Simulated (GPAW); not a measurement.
CuO:

```xyz
4
Lattice="3.1795 0.0000 0.0000 -1.5898 2.7536 0.0000 0.0000 0.0000 4.4315" Properties=species:S:1:pos:R:3 pbc="T T T"
Cu    0.0000    0.0000    0.0000
Cu    0.0000    0.0000    2.2157
O     0.0000    1.8357    1.1079
O     1.5898    0.9179    3.3236
```

Measurements of this composition are mostly on another form, of space group No. 15.

* Program: GPAW 26.7.0
* Task: relaxation of cell and atoms
* Functional: RPBE
* Potentials or basis: the program's PAW data sets (release 1.2.1) made for this functional
* Cutoff: 800 eV
* Basis: pw
* k mesh: 6 × 6 × 4
* Occupations: fermi-dirac, width 0.05 eV
* Spin: no spin polarisation

At the start: pressure 13.6 GPa; volume 9.70 Å³/atom.

**Question.** Where does the relaxation end?

**Answer.** Over 10 steps the energy falls by 204.4 meV/atom and the volume is 10.09 Å³/atom (+4.1 %); space group P6_3/mmc (No. 194, to 0.05 Å).

The path:
| step | energy change (eV) | largest force (eV/Å) | pressure (GPa) | volume (Å³) |
| --- | --- | --- | --- | --- |
| 1 | 0.0000 | 0.0000 | 13.61 | 38.80 |
| 2 | -0.1087 | 0.0000 | 11.29 | 39.14 |
| 3 | -0.5005 | 0.0000 | 1.81 | 40.79 |
| 4 | -0.6864 | 0.0001 | -4.92 | 42.32 |
| 5 | -0.7258 | 0.0002 | -7.09 | 42.86 |
| 6 | -0.7465 | 0.0003 | -7.49 | 42.90 |
| 7 | -0.7816 | 0.0003 | -6.59 | 42.40 |
| 8 | -0.8084 | 0.0000 | -3.72 | 41.38 |
| 9 | -0.8169 | 0.0001 | -0.76 | 40.55 |
| 10 | -0.8177 | 0.0001 | 0.02 | 40.38 |

Final structure:
```cif
data_structure
_symmetry_space_group_name_H-M 'P 1'
_symmetry_Int_Tables_number 1
_cell_length_a 2.9988
_cell_length_b 2.9988
_cell_length_c 5.1844
_cell_angle_alpha 90.000
_cell_angle_beta 90.000
_cell_angle_gamma 120.000
_cell_volume 40.38
loop_
_atom_site_label
_atom_site_type_symbol
_atom_site_fract_x
_atom_site_fract_y
_atom_site_fract_z
_atom_site_occupancy
Cu1 Cu 0.00000 0.00000 0.00000 1
Cu2 Cu 0.00000 0.00000 0.50000 1
O1 O 0.33333 0.66667 0.25001 1
O2 O 0.66667 0.33333 0.74999 1
```

Caveat: the k mesh is coarse (spacing up to 0.38 Å⁻¹), so the values aren't converged; with this Cu data set, volumes or pressures lay over 1.5 % or 2 GPa off other programs in two to four cells of ten; the real-space grid changes only in steps as the cell moves; the run has no spin polarisation.

The RPBE cell relaxation behind this (4 atoms in its input) took 7.5 min of wall time on one thread of Arm Neoverse V1. The host was shared, so the time is rough.
